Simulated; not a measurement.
**Ionic part of the dielectric constant of GdAlO3, mode by mode**

Level of theory: DFT PBE, scalar-relativistic, plane waves, PAW. Cutoff 420 eV, 6×6×6 k-points (Γ-centred), Gaussian smearing of 0.02 eV. Collinear spin, site moments 6.8, 6.8, 0.0, 0.0, 0.0, 0.0, 0.0, 0.0, 0.0, 0.0 μB. Phonons by linear response, acoustic sum rule imposed.

Space group R-3c (No. 167), trigonal, a = 5.337 Å, c = 12.856 Å. Gd is surrounded by 3 O at 2.30 Å, 6 O at 2.66 Å, 3 O at 3.04 Å and 8 Al at 3.21–3.26 Å; Al has 6 O at 1.91 Å and 8 Gd at 3.21–3.26 Å; O is surrounded by 2 Al at 1.91 Å, 1 Gd at 2.30 Å, 2 Gd at 2.66 Å and 8 O at 2.66–2.74 Å.

The cell was found from a proposed guess, not taken from experiment. The open f shell has no Hubbard U here. Modes under 40 cm⁻¹ are poorly fixed.

The primitive cell has V = 105.71 Å³ and ε∞,zz = 4.484. Each polar mode adds Δε = (4.92064×10⁷/V)·S/ν² along z, with S its oscillator strength in e²/amu, ν in cm⁻¹ and V in Å³.

Task: From these modes, find each Δε and ε0,zz.
```json
{"ν (cm⁻¹)": "82.62", "S_zz (e²/amu)": "1.064"}
{"ν (cm⁻¹)": "400.17", "S_zz (e²/amu)": "1.193"}
{"ν (cm⁻¹)": "596.03", "S_zz (e²/amu)": "0.4461"}
```

Result:
| ν (cm⁻¹) | Δε |
| --- | --- |
| 82.62 | 72.56 |
| 400.17 | 3.47 |
| 596.03 | 0.58 |

The sum is 76.61, so ε0,zz = 81.09; the run's tensor has 81.07.

Task: Where do the longitudinal modes lie for a wave vector along z?

Result: At 233.08, 519.81, 691.56 cm⁻¹. The Lyddane–Sachs–Teller product Π(ν_LO/ν_TO)² = 18.08 agrees with ε0/ε∞ = 18.08.

Timing: the PBE phonon run behind this took 10 min on 3 threads of Arm Neoverse V2, with a peak memory of 4.2 GiB. The command was `dft run input.yaml --threads 3 --pin off --max-ram 7680MiB --backend cpu --events-out ev --progress --plain --runs-dir out`. The host was shared, and the program was a development build.
